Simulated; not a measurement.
## MoSi2-type ThBr2

Computed with an electronic-structure code (plane waves, PAW, 420 eV cutoff): PBEsol, scalar-relativistic, no spin polarisation, Γ-centred 12×12×12 mesh, 0.05 eV Gaussian smearing. The datasets are the program's generated set soft_2.

```yaml
crystal:
  lattice:
    - [-1.80206, 1.80206, 6.25825]
    - [1.80206, -1.80206, 6.25825]
    - [1.80206, 1.80206, -6.25825]
  atoms:
    - { symbol: Th, position: [0.00000, 0.00000, 0.00000] }
    - { symbol: Br, position: [0.36277, 0.36277, 0.00000] }
    - { symbol: Br, position: [0.63723, 0.63723, 0.00000] }
```

This is a trial structure made by placing the elements on a prototype's sites, so it needn't be the stable form.

Cell and atoms are those of this level's equilibrium.

The cell has space group I4/mmm (read at 0.01 Å). In it the stress is 0.02, 0.02, 0.02, 0.00, 0.00, 0.00 GPa and the largest force component 0.001 eV/Å. Each change below starts from this cell, without further relaxation. Stress is in GPa, positive in compression, in the order xx, yy, zz, yz, xz, xy; energies are counted from the cell above and are free energies with the smearing's entropy, which match forces and stress in a metal.

One atom was moved along a Cartesian axis, and these forces appeared. Which atom, and about how far?
```
atom  Fx (eV/Å)     Fy      Fz
 Th1      0.000  0.000   0.334
 Br2      0.000  0.000   0.060
 Br3      0.000  0.000  -0.394
```

Atom 3 (Br) is moved by 0.08 Å along z; the energy changes by 16.0 meV per cell.

What stress follows from an engineering strain of -2 % in yz, atoms carried along?

0.07, 0.06, 0.06, 0.82, 0.00, 0.00 GPa; the energy changes by 4.2 meV per cell.
| atom | Fx (eV/Å) | Fy | Fz |
| --- | --- | --- | --- |
| Th1 | 0.000 | 0.000 | 0.000 |
| Br2 | 0.000 | -0.097 | -0.003 |
| Br3 | 0.000 | 0.097 | 0.003 |
The change of the stress over the strain gives a clamped-atom stiffness of about 41 GPa for this component.
In a harmonic crystal the energy would rise by V(½Cε² − σ₀ε), with σ₀ the stress of the unstrained cell, = 4.2 meV, which matches.

Scalar-relativistic only: spin–orbit splittings of the heavy atoms' levels are missing. The structure is layered, and this functional has no dispersion term, so the layers' spacing is poorly fixed, often too long, and so is what hangs on it. Compounds of this kind are often insulators, so the metal found may come from the functional, which lacks a U or exact exchange, or from the structure.

Time and hardware: 3 timed runs behind this (PBEsol single point; inputs of 3 atoms) needed 12 to 18 s of wall time each, on 4 threads of Intel Xeon Platinum 8259CL (Skylake/Cascade Lake). Launch command: `dft run input.yaml --threads 4 --pin off --max-ram 4096MiB --backend cpu --events-out ev --progress --plain --runs-dir out`. The hosts were shared with other jobs. The program was a development build.
